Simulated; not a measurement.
## CsIn: competing structures

Theory: DFT PBE, scalar-relativistic, plane waves, PAW. Settings: cutoff 420 eV, Γ-centred meshes spaced at most about 0.3 Å⁻¹, and about 0.25 Å⁻¹ or finer for metals (2π included), Gaussian smearing. No spin polarisation.

The zero of energy is the elements' standard structures at the same level; no fitted shifts are applied.

These are static total energies at zero pressure. The comparison covers the computed candidates alone.

Invented guesses were relaxed alike, and ends that match in structure were merged. ΔE counts from the first row. Coordination counts all near atoms (those within 1.25 times the shortest distance at each site; a plus sign parts nearer from farther groups). The ends were matched against large subsets of the Crystallography Open Database and the Materials Project, so a missing match doesn't prove that a structure is unreported.

```csv
#,reached from,type and space group,atoms,Å³/atom,coordination,ΔE (meV/atom),gap on mesh (eV),in databases
1,"GeS type (Pnma), changed on relaxing","CrB, Cmcm (No. 63)",4,55.1,"Cs 13, In 2",0,0.00,no match
2,caesium chloride type (Pm-3m),"caesium chloride, Pm-3m (No. 221)",2,49.2,"Cs 8+6, In 8+6",260,0.00,no match
3,wurtzite type (P6_3mc),P6_3mc (No. 186),4,50.3,"Cs 10, In 10",402,0.00,no match
```

The lowest: Space group Cmcm (No. 63), orthorhombic, a = 6.401 Å, b = 13.305 Å, c = 5.180 Å. Cs is surrounded by 7 In at 4.06–4.36 Å, 6 Cs at 4.77–4.89 Å and 2 Cs at 5.18 Å; In is surrounded by 2 In at 2.84 Å and 7 Cs at 4.06–4.36 Å. Its energy over the elements is −0.09 eV/atom. Whether it is stable depends on the other phases of the system, which aren't compared here. An observed structure of this formula, if there is one, may be missing.

```xyz
4
Lattice="3.2006 -6.6524 0.0000 3.2006 6.6524 0.0000 0.0000 0.0000 5.1797" Properties=species:S:1:pos:R:3 pbc="T T T"
Cs    3.2006    4.6479    1.2949
Cs    3.2006   -4.6479    3.8848
In    3.2006    0.5848    1.2949
In    3.2006   -0.5848    3.8848
```

The second: Space group Pm-3m (No. 221), cubic, a = 4.618 Å. Around Cs lie 8 In at 4.00 Å and 6 Cs at 4.62 Å; In is surrounded by 8 Cs at 4.00 Å and 6 In at 4.62 Å. Counting all near atoms, the first has Cs 13, In 2 and the second has Cs 8+6, In 8+6. Cells relaxed within their symmetry can be saddle points.

```xyz
2
Lattice="4.6180 0.0000 0.0000 0.0000 4.6180 0.0000 0.0000 0.0000 4.6180" Properties=species:S:1:pos:R:3 pbc="T T T"
Cs    0.0000    0.0000    0.0000
In    2.3090    2.3090    2.3090
```

Some types were kept out of the candidates beforehand, so the set may lack a known form.
